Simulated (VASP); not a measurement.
# Ni: convergence, nudged elastic band

Ni, slab, 13 atoms in the cell. PBE, nudged elastic band; PAW potentials Ni (PBE set). VASP 6.6.1.

Wanted: barrier within 0.02 eV.

Path: Ni hops from a hollow site to the next hollow site of Ni(100); Moving images: 3.

The series start from Cutoff ENCUT (eV): 300; k mesh: 4 × 4 × 1; SCF threshold EDIFF (eV): 1e-5; PREC: Normal; LREAL: no. Each series keeps the choices made before it, and each single choice may use up half of a tolerance. Times cover all steps of a run.

## Cutoff ENCUT (eV)

| Cutoff ENCUT (eV) | Barrier (eV) |
|---|---|
| 250 | 0.686 |
| 300 | 0.695 |
| 350 | 0.695 |
| 400 | 0.694 |
| 450 (reference) | 0.695 |

Chosen: 250, the loosest value from which every tighter one stays within half of the tolerance.

## k mesh

| k mesh | Barrier (eV) |
|---|---|
| 2 × 2 × 1 | 0.784 |
| 3 × 3 × 1 | 0.725 |
| 4 × 4 × 1 | 0.686 |
| 5 × 5 × 1 (reference) | 0.701 |

Chosen: 5 × 5 × 1; the next looser run is off by more than half of the tolerance, so convergence isn't shown beyond this value.

## All choices together

| Input | Barrier (eV) | Time (s) |
|---|---|---|
| chosen settings | 0.701 | 1193 |
| reference settings throughout | 0.710 | 2958 |

The chosen settings stay within the tolerance of the reference run, but the reference itself isn't shown to be converged in: k mesh, SCF threshold EDIFF (eV).

## The input

INCAR.step1:
```
SYSTEM = Ni
PREC = Normal
ENCUT = 250
EDIFF = 1E-5
ISMEAR = 1
SIGMA = 0.1
LREAL = .False.
LASPH = .True.
NELM = 100
ALGO = Normal
LWAVE = .False.
LCHARG = .False.
ISPIN = 2
MAGMOM = 1 1 1 1 1 1 1 1 1 1 1 1 1
LMAXMIX = 4
IBRION = 2
NSW = 100
ISIF = 2
EDIFFG = -0.02
POTIM = 0.5
KPAR = 3
```

INCAR.step3, as INCAR.step1 but for:
```
- IBRION = 2
- NSW = 100
- ISIF = 2
- EDIFFG = -0.02
- POTIM = 0.5
- KPAR = 3
+ IBRION = 1
+ POTIM = 0.3
+ NSW = 200
+ EDIFFG = -0.05
+ SPRING = -5
+ IMAGES = 3
+ KPAR = 2
```

KPOINTS:
```
Automatic mesh
0
Gamma
  5 5 1
  0 0 0
```

00/POSCAR:
```
Ni
1.0
    4.9145984149      0.0000000000      0.0000000000
    0.0000000000      4.9145984149      0.0000000000
    0.0000000000      0.0000000000     18.6451458660
Ni
13
Selective dynamics
Direct
    0.0000000000      0.0000000000      0.3217995742  F F F
    0.5000000000      0.0000000000      0.3217995742  F F F
    0.0000000000      0.5000000000      0.3217995742  F F F
    0.5000000000      0.5000000000      0.3217995742  F F F
    0.2500000000      0.2500000000      0.4146243432  T T T
    0.7500000000      0.2500000000      0.4141392535  T T T
    0.2500000000      0.7500000000      0.4141392535  T T T
    0.7500000000      0.7500000000      0.4152535720  T T T
    0.9969364752      0.9969364752      0.5095137375  T T T
    0.5030635248      0.9969364752      0.5095137375  T T T
    0.9969364752      0.5030635248      0.5095137375  T T T
    0.5030635248      0.5030635248      0.5095137375  T T T
    0.2500000000      0.2500000000      0.5921990347  T T T
```

01/POSCAR:
```
Ni
1.0
    4.9145984149      0.0000000000      0.0000000000
    0.0000000000      4.9145984149      0.0000000000
    0.0000000000      0.0000000000     18.6451458660
Ni
13
Selective dynamics
Direct
    0.0000000000      0.0000000000      0.3217995742  F F F
    0.5000000000      0.0000000000      0.3217995742  F F F
    0.0000000000      0.5000000000      0.3217995742  F F F
    0.5000000000      0.5000000000      0.3217995742  F F F
    0.2498498382      0.2499941055      0.4142527984  T T T
    0.7507691314      0.2499944286      0.4140883566  T T T
    0.2491752446      0.7500318929      0.4141667043  T T T
    0.7514854395      0.7500203818      0.4146323054  T T T
    1.0020357299      0.9993210777      0.5103313399  T T T
    0.5054939357      0.9903500409      0.5070461347  T T T
    1.0020355574      0.5006784799      0.5103316141  T T T
    0.5054949481      0.5096506503      0.5070459307  T T T
    0.3740026855      0.2499572546      0.5967573716  T T T
```

02/POSCAR:
```
Ni
1.0
    4.9145984149      0.0000000000      0.0000000000
    0.0000000000      4.9145984149      0.0000000000
    0.0000000000      0.0000000000     18.6451458660
Ni
13
Selective dynamics
Direct
    0.0000000000      0.0000000000      0.3217995742  F F F
    0.5000000000      0.0000000000      0.3217995742  F F F
    0.0000000000      0.5000000000      0.3217995742  F F F
    0.5000000000      0.5000000000      0.3217995742  F F F
    0.2492788402      0.2499921735      0.4141751479  T T T
    0.7505002112      0.2499921911      0.4140412420  T T T
    0.2482774566      0.7500240019      0.4142324216  T T T
    0.7515096955      0.7500238979      0.4141246152  T T T
    0.9956965728      0.9985433021      0.5100574979  T T T
    0.5007425970      0.9877900781      0.5059340310  T T T
    0.9956965838      0.5014562173      0.5100577915  T T T
    0.5007426161      0.5122102461      0.5059339866  T T T
    0.5000311448      0.2499643517      0.6002425581  T T T
```

03/POSCAR:
```
Ni
1.0
    4.9145984149      0.0000000000      0.0000000000
    0.0000000000      4.9145984149      0.0000000000
    0.0000000000      0.0000000000     18.6451458660
Ni
13
Selective dynamics
Direct
    0.0000000000      0.0000000000      0.3217995742  F F F
    0.5000000000      0.0000000000      0.3217995742  F F F
    0.0000000000      0.5000000000      0.3217995742  F F F
    0.5000000000      0.5000000000      0.3217995742  F F F
    0.2492177867      0.2499944399      0.4140962478  T T T
    0.7501364428      0.2499941088      0.4142451802  T T T
    0.2485018518      0.7500202952      0.4146391412  T T T
    0.7508109976      0.7500319022      0.4141602638  T T T
    0.9975322096      0.9993187054      0.5103319626  T T T
    0.4945680146      0.9903510628      0.5070477097  T T T
    0.9975324082      0.5006808208      0.5103322369  T T T
    0.4945671621      0.5096493488      0.5070476114  T T T
    0.6261736027      0.2499562658      0.5967531383  T T T
```

04/POSCAR:
```
Ni
1.0
    4.9145984149      0.0000000000      0.0000000000
    0.0000000000      4.9145984149      0.0000000000
    0.0000000000      0.0000000000     18.6451458660
Ni
13
Selective dynamics
Direct
    0.0000000000      0.0000000000      0.3217995742  F F F
    0.5000000000      0.0000000000      0.3217995742  F F F
    0.0000000000      0.5000000000      0.3217995742  F F F
    0.5000000000      0.5000000000      0.3217995742  F F F
    0.2500000000      0.2500000000      0.4141393992  T T T
    0.7500000000      0.2500000000      0.4146245198  T T T
    0.2500000000      0.7500000000      0.4152535778  T T T
    0.7500000000      0.7500000000      0.4141393992  T T T
    1.0030634603      0.9969365397      0.5095139265  T T T
    0.4969365397      0.9969365397      0.5095139265  T T T
    1.0030634603      0.5030634603      0.5095139265  T T T
    0.4969365397      0.5030634603      0.5095139265  T T T
    0.7500000000      0.2500000000      0.5921993000  T T T
```

POSCAR.step1:
```
Ni
1.0
    4.9145984149      0.0000000000      0.0000000000
    0.0000000000      4.9145984149      0.0000000000
    0.0000000000      0.0000000000     18.6451458660
Ni
13
Selective dynamics
Direct
    0.0000000000      0.0000000000      0.3217995742  F F F
    0.5000000000      0.0000000000      0.3217995742  F F F
    0.0000000000      0.5000000000      0.3217995742  F F F
    0.5000000000      0.5000000000      0.3217995742  F F F
    0.2500000000      0.2500000000      0.4149912792  T T T
    0.7500000000      0.2500000000      0.4149912792  T T T
    0.2500000000      0.7500000000      0.4149912792  T T T
    0.7500000000      0.7500000000      0.4149912792  T T T
    0.0000000000      0.0000000000      0.5081829841  T T T
    0.5000000000      0.0000000000      0.5081829841  T T T
    0.0000000000      0.5000000000      0.5081829841  T T T
    0.5000000000      0.5000000000      0.5081829841  T T T
    0.2500000000      0.2500000000      0.5993229964  T T T
```

POSCAR.step2:
```
Ni
1.0
    4.9145984149      0.0000000000      0.0000000000
    0.0000000000      4.9145984149      0.0000000000
    0.0000000000      0.0000000000     18.6451458660
Ni
13
Selective dynamics
Direct
    0.0000000000      0.0000000000      0.3217995742  F F F
    0.5000000000      0.0000000000      0.3217995742  F F F
    0.0000000000      0.5000000000      0.3217995742  F F F
    0.5000000000      0.5000000000      0.3217995742  F F F
    0.2500000000      0.2500000000      0.4149912792  T T T
    0.7500000000      0.2500000000      0.4149912792  T T T
    0.2500000000      0.7500000000      0.4149912792  T T T
    0.7500000000      0.7500000000      0.4149912792  T T T
    0.0000000000      0.0000000000      0.5081829841  T T T
    0.5000000000      0.0000000000      0.5081829841  T T T
    0.0000000000      0.5000000000      0.5081829841  T T T
    0.5000000000      0.5000000000      0.5081829841  T T T
   -0.2500000000      0.2500000000      0.5993229964  T T T
```

Commands (each step's output is kept before the next begins):
```
cat potpaw_PBE.64/Ni/POTCAR > POTCAR
cp INCAR.step1 INCAR
cp POSCAR.step1 POSCAR
mpirun -np 6 vasp_std > vasp.out
cp POSCAR.step2 POSCAR
mpirun -np 6 vasp_std > vasp.out
# 00 and 04 hold the relaxed ends; the images between are interpolated (pair-distance (IDPP))
cp INCAR.step3 INCAR
mpirun -np 6 vasp_std > vasp.out
```

Limits: the slab is thin and the surface cell small, so the value carries both errors.

The chosen input took VASP 6.6.1 1193 s on 6 cores (Intel Xeon 6975P-C (Granite Rapids)), a shared host.
